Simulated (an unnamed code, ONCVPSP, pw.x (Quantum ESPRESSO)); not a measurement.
**From atom to crystal: ONCV potential for H (Z = 1)**

* Element: H (Z = 1)
* Generator: ONCVPSP 4.0.1
* Type: optimised norm-conserving Vanderbilt (ONCV)
* Functional: PBE
* Relativity: scalar-relativistic
* Frozen core: none
* Valence charge: 1
* Reference configuration: 1s1
* Partial waves: 1s: rc 1.50 bohr, ncon 4, nbas 8, qcut 6.8 1/bohr, local
* Local potential: the s channel
* Core correction: none

Atomic tests: cutoffs needed: 12 Ha and 17 Ha (the cutoffs (Ha) at which the residual kinetic energy of the hardest occupied pseudo-wave falls to 1 and 0.1 mHa per electron); ghost test: no bound ghost flagged; no localised positive-energy state flagged.

Crystal test: fcc H in pw.x 7.5, no spin, 18³ k-points, Fermi–Dirac smearing 0.01 Ry, cutoffs 40/160 Ry. The reference is all-electron LAPW (unnamed code) with the same functional, mesh and smearing; V0 and B0 come from Birch–Murnaghan fits to the pressures at five volumes. Errors are pseudo minus all-electron; Δ is the rms difference of the E(V) curves that follow from these fits, minima aligned, over ±6 % about the mean V0. Mesh and smearing are coarse, so the numbers serve the comparison and aren't converged zero-temperature values; the lattice is a test structure that the element need not adopt.

All-electron: a0 = 2.282 Å (V0 = 2.97 Å³/atom), B0 = 107.9 GPa.

**Question.** How far does the potential miss the all-electron equation of state?

**Answer.** mean pressure error (GPa): +6.41. The pressure does not cross zero within the volumes sampled, so no fit is given. This is a poor potential for the solid.

```tsv
V (Å³/atom)	P all-electron (GPa)	P pseudo (GPa)
2.826	5.78	13.10
2.901	2.63	9.46
2.975	-0.20	6.17
3.049	-2.74	3.21
3.124	-5.03	0.55
```

**Question.** At the middle volume, how do free energy and pressure move when the wave cutoff is lowered (ecutrho kept at four times it)?

**Answer.**

```json
{"cutoff (Ry)": "18", "shift of F (meV/atom)": "+116.4", "shift of P (GPa)": "-12.47"}
{"cutoff (Ry)": "24", "shift of F (meV/atom)": "+36.6", "shift of P (GPa)": "-5.04"}
{"cutoff (Ry)": "32", "shift of F (meV/atom)": "+4.0", "shift of P (GPa)": "-0.85"}
```

Input at the middle volume:

```
&control
  calculation='scf', prefix='x', pseudo_dir='./', outdir='./tmp', tstress=.true., disk_io='none'
/
&system
  ibrav=0, nat=1, ntyp=1, ecutwfc=40, ecutrho=160, nbnd=7,
  occupations='smearing', smearing='fd', degauss=0.01
/
&electrons
  conv_thr=1e-09, mixing_beta=0.4, electron_maxstep=70
/
ATOMIC_SPECIES
H 1.0 H.UPF
CELL_PARAMETERS angstrom
  0.00000000 1.14152561 1.14152561
  1.14152561 0.00000000 1.14152561
  1.14152561 1.14152561 0.00000000
ATOMIC_POSITIONS crystal
H 0.0000 0.0000 0.0000
K_POINTS automatic
18 18 18 0 0 0
```

```bash
pw.x < H.scf.in > H.scf.out
```

Lines of the output:

```
Message from routine setup:
     using ibrav=0 with symmetry is DISCOURAGED, use correct ibrav instead
     lattice parameter (alat)  =       3.0507  a.u.
     unit-cell volume          =      20.0763 (a.u.)^3
     number of electrons       =         1.00
     number of Kohn-Sham states=            7
     kinetic-energy cutoff     =      40.0000  Ry
     charge density cutoff     =     160.0000  Ry
     scf convergence threshold =      1.0E-09
     Exchange-correlation= PBE
     number of k points=   195  Fermi-Dirac smearing, width (Ry)=  0.0100
     iteration #  1     ecut=    40.00 Ry     beta= 0.40
     total energy              =      -1.06906781 Ry
     estimated scf accuracy    <       0.00001053 Ry
     iteration #  2     ecut=    40.00 Ry     beta= 0.40
     total energy              =      -1.06907144 Ry
     estimated scf accuracy    <       0.00000404 Ry
     iteration #  3     ecut=    40.00 Ry     beta= 0.40
     the Fermi energy is     3.8797 ev
!    total energy              =      -1.06907161 Ry
     estimated scf accuracy    <          1.1E-10 Ry
     smearing contrib. (-TS)   =      -0.00045348 Ry
     The total energy is F=E-TS. E is the sum of the following terms:
     one-electron contribution =       0.64144627 Ry
     hartree contribution      =       0.01768689 Ry
     xc contribution           =      -0.66504858 Ry
     ewald contribution        =      -1.06270271 Ry
     convergence has been achieved in   3 iterations
          total   stress  (Ry/bohr**3)                   (kbar)     P=       61.73
     Message from routine punch:
     Nothing written, as per user request (disk_io='none')
```

The run at the middle volume (195 k-points, 3 iterations) took about 2.1 s on one core of a shared host (Intel(R) Xeon(R) Processor @ 2.60GHz, 24 threads, 32 GiB, load 19).
